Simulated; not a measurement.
A crystal relaxed with r2SCAN has space group I-42d (No. 122) and a = 5.465 Å, c = 10.935 Å.

| atom | site | x | y | z |
| --- | --- | --- | --- | --- |
| Al | 4a | 0.0000 | 0.0000 | 0.0000 |
| Xx | 8d | 0.2504 | 0.2500 | 0.1250 |
| Ga | 4b | 0.5000 | 0.5000 | 0.0000 |

With r2SCAN the gap is 1.91 eV and direct, at Γ. The lowest empty level at M lies only 15 meV higher, so the place of the conduction bottom isn't settled. HSE06 gives a direct gap of 2.28 eV at Γ. The lowest empty level at M lies only 13 meV higher, so the place of the conduction bottom isn't settled. PBE gives a direct gap of 1.62 eV at Γ. The lowest empty level at M lies only 14 meV higher, so the place of the conduction bottom isn't settled. Meshes: r2SCAN 6×6×6, HSE06 4×4×4, PBE 6×6×6.

**Question.** Which element is Xx?
A. P
B. Sb
C. As
D. N

**Answer.** A. Xx is P: an ordered 8-atom cell of AlGaP2 on the zincblende lattice (I-42d). Al has 4 P at 2.37 Å; P has 2 Ga at 2.37 Å and 2 Al at 2.37 Å; Ga has 4 P at 2.37 Å.

The calculation is spin-unpolarised, and the structure need not be a phase that has been made.

The runs are scalar-relativistic, without spin-orbit coupling.

The meshes of the hybrids are coarse, so their gaps aren't converged to the digits shown.

Timing: 6 timed runs behind this (inputs of 8 atoms) took 11 s to 2.3 min of wall time each (median 34 s), on 4 threads of Arm Neoverse V1. Of these: PBE band structure, 11 s; r2SCAN single point, 13 s; PBE relaxation, 32 s; r2SCAN relaxation, 36 s; HSE06 single point, 2.2 min. Each time covers all that its run computed. The hosts were shared with other jobs. The program was a development build.
